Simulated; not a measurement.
**Structure search for Mg2Ge3N**

Level of theory: DFT PBE, scalar-relativistic, plane waves, PAW. All cells share a 420 eV cutoff and Γ-centred k meshes spaced at most about 0.3 Å⁻¹ (about 0.25 or finer for metals, 2π included). No spin polarisation.

Formation energies are uncorrected and refer to the elements' standard structures at the same level (N₂ as a molecule).

Temperature and zero-point effects are left out. Larger cells and other orderings weren't all tried, so the list isn't exhaustive.

Invented guesses were relaxed alike, and ends that match in structure were merged. ΔE counts from the first row. Coordination counts Ge or N atoms around Mg (for each partner element, those within 1.25 times its shortest distance or 1.15 times the sum of covalent radii, where it is the nearest in units of that sum or under 1.3; a plus sign parts groups by distance over the sum of covalent radii). The ends were matched against large subsets of the Crystallography Open Database and the Materials Project, so a missing match doesn't prove that a structure is unreported.

```csv
#,reached from,type and space group,atoms,Å³/atom,coordination,ΔE (meV/atom),gap on mesh (eV),in databases
1,Li2AgF3 type (P-3m1),P-3m1 (No. 164),6,17.1,Mg 6,0,0.00,no match
2,Zr2CuSb3 type (P-4m2),P-4m2 (No. 115),6,16.8,Mg 9,27,0.00,no match
3,Tb2Al3Fe type (R-3m),R-3m (No. 166),6,17.2,Mg 3+6,168,0.00,no match
4,random cell,P6/mmm (No. 191),6,17.8,Mg 5,490,0.00,no match
5,EuAl3Cu2 type (P6/mmm),P6/mmm (No. 191),6,19.5,Mg 6,603,0.00,no match
```

The lowest: Space group P-3m1 (No. 164), trigonal, a = 3.123 Å, c = 12.133 Å. Mg is surrounded by 6 Ge at 2.95–2.98 Å and 6 Mg at 3.12 Å; Ge on a site of symmetry 3m is surrounded by 3 N at 2.25 Å and 3 Mg at 2.98 Å; around Ge on a site of symmetry -3m lie 6 Mg at 2.95 Å and 6 Ge at 3.12 Å; around N lie 6 Ge at 2.25 Å. Its energy over the elements is +0.26 eV/atom. A positive value: parting into the elements would lower its energy. An observed structure of this formula, if there is one, may be missing.

```cif
data_structure
_symmetry_space_group_name_H-M 'P 1'
_symmetry_Int_Tables_number 1
_cell_length_a 3.1228
_cell_length_b 3.1228
_cell_length_c 12.1332
_cell_angle_alpha 90.000
_cell_angle_beta 90.000
_cell_angle_gamma 120.000
_cell_volume 102.47
loop_
_atom_site_label
_atom_site_type_symbol
_atom_site_fract_x
_atom_site_fract_y
_atom_site_fract_z
_atom_site_occupancy
Mg1 Mg 0.66667 0.33333 0.30724 1
Mg2 Mg 0.33333 0.66667 0.69276 1
Ge1 Ge 0.66667 0.33333 0.88861 1
Ge2 Ge 0.33333 0.66667 0.11139 1
Ge3 Ge 0.00000 0.00000 0.50000 1
N1 N 0.00000 0.00000 0.00000 1
```

The second: Space group P-4m2 (No. 115), tetragonal, a = 3.335 Å, c = 9.090 Å. Around Mg lie 2 Ge at 2.64 Å, 2 N at 2.64 Å, 4 Ge at 2.98 Å, 1 Ge at 3.18 Å and 4 Mg at 3.34 Å; around Ge on a site of symmetry -4m2 lie 4 N at 2.36 Å and 4 Mg at 2.64 Å; Ge on a site of symmetry 2mm is surrounded by 4 Ge at 2.72 Å, 4 Mg at 2.98 Å, 1 Mg at 3.18 Å and 4 Ge at 3.34 Å; around N lie 4 Ge at 2.36 Å and 4 Mg at 2.64 Å. Counting Ge or N atoms around Mg, the first has Mg 6 and the second has Mg 9. Cells relaxed within their symmetry can be saddle points. Some types were kept out of the candidates beforehand, so the set may lack a known form.
